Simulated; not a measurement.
Computed properties of MgZn₃Te₄ (ordering on rocksalt)

All numbers come from a plane-wave code. All values are calculated for a non-magnetic cell, which may be hypothetical.

The cell is MgZn₃Te₄, ordered on the rocksalt lattice (I4/mmm) with 8 atoms a cell; cell and atoms were relaxed with r2SCAN. Space group I4/mmm (No. 139), tetragonal; a = 5.786 Å, c = 11.612 Å in the conventional setting, 24.30 Å³ an atom. Around Mg lie 6 Te at 2.89–2.99 Å; around Te lie 5 Zn at 2.82–2.89 Å and 1 Mg at 2.99 Å; around Zn lie 6 Te at 2.89–2.90 Å; around Te lie 2 Mg at 2.89 Å and 4 Zn at 2.89–2.90 Å; around Zn lie 6 Te at 2.82–2.89 Å.

```
CELL_PARAMETERS angstrom
-2.89316 2.89316 5.80601
2.89316 -2.89316 5.80601
2.89316 2.89316 -5.80601
ATOMIC_POSITIONS crystal
Mg 0.00000 0.00000 0.00000
Te 0.74282 0.74282 0.00000
Zn 0.25000 0.75000 0.50000
Te 0.00000 0.50000 0.50000
Zn 0.50000 0.50000 0.00000
Te 0.25718 0.25718 0.00000
Zn 0.75000 0.25000 0.50000
Te 0.50000 0.00000 0.50000
```

Relaxed lattice by functional, symmetry kept:
```tsv
functional	k mesh	a (Å)	c (Å)	volume (Å³/atom)
PBE	6×6×6	5.825	11.686	24.78
r2SCAN	6×6×6	5.786	11.612	24.30
```

Gaps on the r2SCAN cell, each the least over its mesh and the special points:
```json
{"level": "PBE", "k mesh": "6×6×6", "gap (eV)": "none (overlap 1.45)", "kind": "–", "edges": "–", "least direct gap (eV)": "–"}
{"level": "PBE+SOC", "k mesh": "6×6×6", "gap (eV)": "none (overlap 1.30)", "kind": "–", "edges": "–", "least direct gap (eV)": "–"}
{"level": "r2SCAN", "k mesh": "6×6×6", "gap (eV)": "none (overlap 1.48)", "kind": "–", "edges": "–", "least direct gap (eV)": "–"}
```
All runs use a smearing of 0.02 eV.
Wave cutoffs: 420 eV, 500 eV (r2SCAN).
Points off the special ones are mesh points or PBE's searched band edges, reused at the other levels.

r2SCAN gives no gap: the lowest nominally empty band dips 1.48 eV below the top of the last filled one (its bottom at M, the top at Γ–X (0.67 of the way from Γ)), so the cell is a metal or semimetal at this level. With PBE+SOC the bands overlap by 1.30 eV (counted from 1, band 110 peaks at X and band 111 bottoms out at M): no gap.

No level opens a gap, but no hybrid is among them, and semilocal functionals can close a real gap.

Only the levels marked +SOC include spin-orbit coupling.

Run times: 5 timed runs behind this (inputs of 8 atoms) took 17 to 70 s of wall time each (median 24 s), on 2 threads of AMD EPYC 7R13 (Zen 3), plus one NVIDIA H100 GPU for one of the runs. Among them: PBE band structure, 17 s on 2 threads; r2SCAN single point, 24 s on 2 threads; PBE relaxation, 35 s on 2 threads; r2SCAN relaxation, 70 s on 2 threads. Launch command of the longest: `dft run input.yaml --threads 2 --pin off --max-ram 29491MiB --backend cpu --events-out ev --progress --plain --runs-dir out`. Each time covers all that its run computed. The hosts were shared, so the times are rough. The program was a development build.
